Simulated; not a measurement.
All numbers below come from DFT PBE, scalar-relativistic, plane waves, PAW. Settings: cutoff 420 eV, Γ-centred meshes spaced at most about 0.3 Å⁻¹, and about 0.25 Å⁻¹ or finer for metals (2π included), Gaussian smearing. No spin polarisation.

All energies are static (0 K, no zero-point motion).

Task: Order these relaxed structures of MoW3 by energy, lowest first, with the energy over the lowest of them.
A. Space group I4/mmm (No. 139), tetragonal, a = 3.784 Å, c = 9.169 Å. Around Mo lie 4 W at 2.68 Å and 8 W at 2.97 Å; W on a site of symmetry 4/mmm has 4 Mo at 2.68 Å and 8 W at 2.97 Å; W on a site of symmetry -4m2 is surrounded by 4 W at 2.68 Å, 4 Mo at 2.97 Å and 4 W at 2.97 Å.
B. Space group P4/nmm (No. 129), tetragonal, a = 3.181 Å, c = 12.695 Å. Mo has 4 Mo at 2.75 Å, 4 W at 2.75 Å, 2 W at 3.15–3.17 Å and 4 Mo at 3.18 Å; around W on its first site lie 8 W at 2.76 Å, 1 Mo at 3.17 Å and 5 W at 3.18 Å; around W on its second site lie 4 Mo at 2.75 Å, 4 W at 2.76 Å, 1 Mo at 3.15 Å and 5 W at 3.18–3.19 Å; W on its third site is surrounded by 8 W at 2.75–2.76 Å and 6 W at 3.18–3.19 Å.
C. Space group P6_3/mmc (No. 194), hexagonal, a = 4.524 Å, c = 7.750 Å. Around Mo lie 5 W at 2.48–2.61 Å and 6 W at 2.96 Å; W on a site of symmetry -6m2 is surrounded by 3 Mo at 2.61 Å and 6 W at 2.96 Å; W on a site of symmetry 3m has 1 Mo at 2.48 Å, 7 W at 2.79–2.96 Å and 3 Mo at 2.96 Å.

Result: B (0 meV/atom), A (371 meV/atom), C (709 meV/atom). Forms: B P4/nmm; A TiAl3 (D0_22) type, I4/mmm; C Na3As type, P6_3/mmc. Counting all near atoms (those within 1.25 times the shortest distance at each site; a plus sign parts nearer from farther groups; a slash parts the counts of unlike sites): B has Mo 8+6, W 8+6; A has Mo 4+8, W 4+8; C has Mo 5+6, W 3+6/1+10. All come from invented guesses. The lowest form computed isn't among them: it has the BiF3 (D0_3) type, space group Fm-3m (No. 225), 16.0 Å³/atom and lies 7 meV/atom below the best shown.

These runs have no spin–orbit coupling, which can matter for W. Cells relaxed within their symmetry can be saddle points. Some types were kept out of the candidates beforehand, so the set may lack a known form.
